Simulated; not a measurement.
Level of theory: DFT PBE, scalar-relativistic, plane waves, PAW. Settings: cutoff 420 eV, Γ-centred meshes spaced at most about 0.3 Å⁻¹, and about 0.25 Å⁻¹ or finer for metals (2π included), Gaussian smearing. No spin polarisation.

Temperature and zero-point effects are left out.

Compare these two cells of Ta3Al2N5, each relaxed at this level.

A.

Space group P-6m2 (No. 187). a = 2.921 Å, b = 2.921 Å, c = 13.869 Å, α = 90.00°, β = 90.00°, γ = 120.00°
```csv
atom,site,symmetry,x,y,z
Ta,2g,3m.,0.0000,0.0000,0.7905
Ta,1a,-6m2,0.0000,0.0000,0.0000
Al,2g,3m.,0.0000,0.0000,0.4066
N,2i,3m.,0.6667,0.3333,0.6862
N,2i,3m.,0.6667,0.3333,0.8954
N,1f,-6m2,0.6667,0.3333,0.5000
```

B.

Space group P-6m2 (No. 187). a = 2.922 Å, b = 2.922 Å, c = 13.837 Å, α = 90.00°, β = 90.00°, γ = 120.00°
```json
{"atom": "Ta", "site": "2g", "symmetry": "3m.", "x": "0.0000", "y": "0.0000", "z": "0.8952"}
{"atom": "Ta", "site": "1b", "symmetry": "-6m2", "x": "0.0000", "y": "0.0000", "z": "0.5000"}
{"atom": "Al", "site": "2g", "symmetry": "3m.", "x": "0.0000", "y": "0.0000", "z": "0.6974"}
{"atom": "N", "site": "2i", "symmetry": "3m.", "x": "0.6667", "y": "0.3333", "z": "0.6050"}
{"atom": "N", "site": "2i", "symmetry": "3m.", "x": "0.6667", "y": "0.3333", "z": "0.7903"}
{"atom": "N", "site": "1e", "symmetry": "-6m2", "x": "0.6667", "y": "0.3333", "z": "0.0000"}
```

**Question.** Which arrangement of the elements on these sites is preferred, and by what margin?

**Answer.** A is lower, by 16 meV/atom. The two share one framework of sites and differ in which element sits where. A has Ta and Al ordered on tungsten carbide sites, space group P-6m2 (No. 187), 10.2 Å³/atom and no gap on its mesh; B has Ta and Al ordered on tungsten carbide sites, space group P-6m2 (No. 187), 10.2 Å³/atom and no gap. Counting N atoms around Al and Ta (those within 1.25 times the shortest such distance or 1.15 times the sum of covalent radii), A and B both have Ta 6, Al 6. In A, Ta on a site of symmetry 3m is surrounded by 6 N at 2.22–2.23 Å, 1 Al at 2.73 Å and 7 Ta at 2.91–2.92 Å; around Al lie 6 N at 2.12–2.13 Å, 1 Al at 2.59 Å and 1 Ta at 2.73 Å; N on a site of symmetry 3m has 3 Al at 2.12 Å and 3 Ta at 2.22 Å; 3 more sites not described. In B, around Ta on a site of symmetry 3m lie 6 N at 2.22–2.23 Å, 1 Al at 2.74 Å and 7 Ta at 2.90–2.92 Å; Al has 6 N at 2.12 Å and 2 Ta at 2.73–2.74 Å; around N on a site of symmetry 3m lie 3 Al at 2.12 Å and 3 Ta at 2.23 Å; 3 more sites not described. Both come from invented guesses.

The k mesh leaves some 4 meV/atom of noise in the energy of each metallic cell. These runs have no spin–orbit coupling, which can matter for Ta. Cells relaxed within their symmetry can be saddle points.
